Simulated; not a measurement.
Start of a relaxation of Lu3AlAs4:

```
Lu Al As
1.0
    -3.96246    3.96246    3.22928
     3.96246   -3.96246    3.22928
     3.96246    3.96246   -3.22928
Lu Al As
3 1 4
Direct
  0.50000 0.00000 0.50000
  0.00000 0.50000 0.50000
  0.50000 0.50000 0.00000
  0.00000 0.00000 0.00000
  0.40869 0.40869 0.35159
  0.05710 0.05710 0.64841
  0.59131 0.94290 0.00000
  0.94290 0.59131 0.00000
```

The calculation used DFT PBE, scalar-relativistic, plane waves, PAW. Cutoff 420 eV, Gaussian smearing, Γ-centred meshes. Cell and atoms relax first on a coarse mesh, the cell is then made exact in the group found at 0.06 to 0.08 Å, and last on a converged mesh; the steps can't lower the symmetry of their start. No spin polarisation.

A guess keeps its type if space group and coordination stay and the shape of the cell changes little (axis ratios within about 15 %, angles within 6°); the volume may change.

Q: Does this structure survive the relaxation?

A: It doesn't keep its type. The symmetry goes from I-42m (No. 121) to I-43m (No. 217). The volume per atom shrinks by 16.0 %, from 25.4 to 21.3 Å³. The shortest distance goes from 2.48 Å (Al–As) to 2.51 Å (Al–As). Counting neighbours within 15 % of an atom's shortest distance, the start has Al 4, As 2, Lu 4/10 and the end Al 4, As 1, Lu 8. In detail, at the end Lu is surrounded by 4 As at 2.89 Å, 4 As at 3.23 Å, 2 Al at 3.49 Å and 4 Lu at 3.49 Å; around Al lie 4 As at 2.51 Å and 6 Lu at 3.49 Å; around As lie 1 Al at 2.51 Å, 3 Lu at 2.89 Å and 3 Lu at 3.23 Å.

```cif
data_structure
_symmetry_space_group_name_H-M 'I-43m'
_symmetry_Int_Tables_number 217
_cell_length_a 6.9844
_cell_length_b 6.9844
_cell_length_c 6.9844
_cell_angle_alpha 90.000
_cell_angle_beta 90.000
_cell_angle_gamma 90.000
_cell_volume 340.72
loop_
_atom_site_label
_atom_site_type_symbol
_atom_site_symmetry_multiplicity
_atom_site_Wyckoff_symbol
_atom_site_fract_x
_atom_site_fract_y
_atom_site_fract_z
_atom_site_occupancy
Lu1 Lu 6 b 0.00000 0.50000 0.00000 1
Al1 Al 2 a 0.00000 0.00000 0.00000 1
As1 As 8 c 0.20762 0.20762 0.20762 1
```

Energies over the elements count from the elements' standard structures at the same level, with no fitted energy shifts.

Q: At what energy does it end?

A: −0.91 eV/atom.

The last run used a 6×6×6 mesh for its 8-atom cell and Gaussian smearing of 0.10 eV. The reference form of As is held partly by dispersion forces, which this level lacks. A structure relaxed within its symmetry needn't be a true minimum. Another cell of the same search, in Pmm2, lies 146 meV/atom lower, so this cell isn't the stable form at this level.

In counts of neighbours, a slash parts the counts of unlike sites.

Cost: 3 of the runs behind this (PBE cell relaxation; inputs of 8 atoms) took 2.1 to 3.8 min of wall time each, on 1 to 4 threads of Arm Neoverse V1. Launch command of the longest: `dft run input.yaml --threads 4 --pin off --max-ram 10240MiB --backend cpu --events-out ev --progress --plain --runs-dir out`. The hosts were shared with other jobs. The program was a development build.
